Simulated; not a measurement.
# From the elastic tensor of SiSnGe₂ to moduli and sound speeds

Computed with DFT PBEsol, scalar-relativistic, plane waves, PAW. Cutoff 420 eV, 12×12×12 k-points (Γ-centred), Fermi-Dirac smearing of 0.15 eV. No spin polarisation.

It takes space group R3m (No. 160, trigonal). Conventional cell: a = 4.115 Å, b = 4.115 Å, c = 20.283 Å, α = 90.00°, β = 90.00°, γ = 120.00°. Si (site symmetry 3m) is surrounded by 4 Ge at 2.39 to 2.48 Å. Sn (site symmetry 3m) is surrounded by 4 Ge at 2.58 to 2.65 Å. Around Ge (site symmetry 3m) lie 1 Si at 2.39 Å and 3 Sn at 2.58 Å. Ge (site symmetry 3m) is surrounded by 3 Si at 2.48 Å and 1 Sn at 2.65 Å.

The cell was built by swapping an element in a database structure (itself possibly hypothetical) and relaxing; it need not be the stable form of this composition. In a metal, frequencies and elastic constants depend on the k mesh and the smearing, soft modes and shear constants most.

Relaxed-ion constants (GPa, on the Cartesian axes of the calculation):
```
112.9  37.9  31.9  -8.7   0.0   0.0
 37.9 112.9  31.9   8.7   0.0   0.0
 31.9  31.9 129.0   0.0   0.0   0.0
 -8.7   8.7   0.0  34.3   0.0   0.0
  0.0   0.0   0.0   0.0  34.3  -8.7
  0.0   0.0   0.0   0.0  -8.7  37.5
```

Density 4.893 g/cm³; 4 atoms in 99.12 Å³.

The values that follow are for a polycrystal of randomly turned grains, by Hill's mean where one number stands.

With S = C⁻¹: B_V = (C11+C22+C33+2(C12+C13+C23))/9, G_V = (C11+C22+C33−C12−C13−C23+3(C44+C55+C66))/15, 1/B_R = S11+S22+S33+2(S12+S13+S23), 15/G_R = 4(S11+S22+S33−S12−S13−S23)+3(S44+S55+S66); Hill is their mean. Then v_l = √((B+4G/3)/ρ), v_t = √(G/ρ), v_m = [(2/v_t³+1/v_l³)/3]^(−1/3) and Θ = (ħ/k_B)·v_m·(6π²n/V)^(1/3) for n atoms in the volume V; E = 9BG/(3B+G), ν = (3B−2G)/(2(3B+G)) and A^U = 5G_V/G_R + B_V/B_R − 6.

| Property | Result |
| --- | --- |
| Bulk modulus, Voigt / Reuss / Hill | 62.0 / 62.0 / 62.0 GPa |
| Shear modulus, Voigt / Reuss / Hill | 38.1 / 35.7 / 36.9 GPa |
| Young's modulus | 92 GPa |
| Poisson ratio | 0.252 |
| Pugh ratio B/G | 1.68 (under 1.75, the rule of thumb for brittle) |
| Universal anisotropy index | 0.33 |
| Longitudinal and transverse sound speeds | 4768 and 2747 m/s |
| Debye temperature from the mean sound speed | 312 K |

Cost: 1 run of about 110 core-minutes, on Arm Neoverse N1 (shared hosts).

The bond lengths show how one lateral lattice constant is shared between layers of unequal atomic size. The three equivalent Si–Ge bonds are longer (2.48 Å) than the single one along the threefold axis (2.39 Å), while for Sn–Ge the order reverses, 2.58 against 2.65 Å. This suggests that the layers hold Si–Ge in tension and Sn–Ge in compression, with the axial bonds freer to relax.

C33 exceeds C11, but this need not signal unusually strong bonding between layers: a diamond-type network is normally stiffest along its bond directions, one of which lies along the trigonal axis here. The coincident Voigt and Reuss bulk moduli, beside the split shear values, place the anisotropy mainly in shear. Directional covalent bonding accounts for the sizeable resistance to shear, though the Pugh ratio lies too near the dividing line to settle brittleness by itself. The tensor is positive definite, so the crystal resists any small homogeneous strain; this doesn't exclude phonon instabilities at finite wavevector.
